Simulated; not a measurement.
WSi₂N₄, WSi₂P₄, WSi₂As₄: one prototype (MoSi2N4-type monolayer), with N, P, As on the same site. Each was relaxed with r2SCAN in a plane-wave code, and the gaps are read on those cells (d direct, i indirect). The cells were built from prototypes, so some may not be known phases; spin polarisation is off.

| compound | a (Å) | gap, PBE (eV) | gap, r2SCAN (eV) | gap, HSE06 (eV) |
| --- | --- | --- | --- | --- |
| WSi₂N₄ | 2.896 | 2.12 i (Γ → K) | 2.22 i (Γ → K) | 2.70 i (Γ → K) |
| WSi₂P₄ | 3.469 | 0.50 d (K) | 0.57 d (K) | 0.79 d (K) |
| WSi₂As₄ | 3.604 | 0.48 d (K) | 0.55 d (K) | 0.73 d (K) |

From WSi₂N₄ to WSi₂P₄, a changes by +0.573 Å and the HSE06 gap by -1.91 eV. From WSi₂P₄ to WSi₂As₄, a changes by +0.135 Å and the HSE06 gap by -0.06 eV.

No spin-orbit coupling is included; it can move band edges with weight on the heavy atoms by tenths of an eV.

The meshes of the hybrids are coarse, so their gaps aren't converged to the digits shown.

For some runs the program warns that the potential is rough where the density is thin, which bears on empty states near the vacuum.

Time and hardware: 15 timed runs behind this (inputs of 7 atoms) took 4.2 s to 14 min of wall time each (median 28 s), on 4 threads of various AMD EPYC and Arm Neoverse processors. The hosts were shared, and the program was a development build.
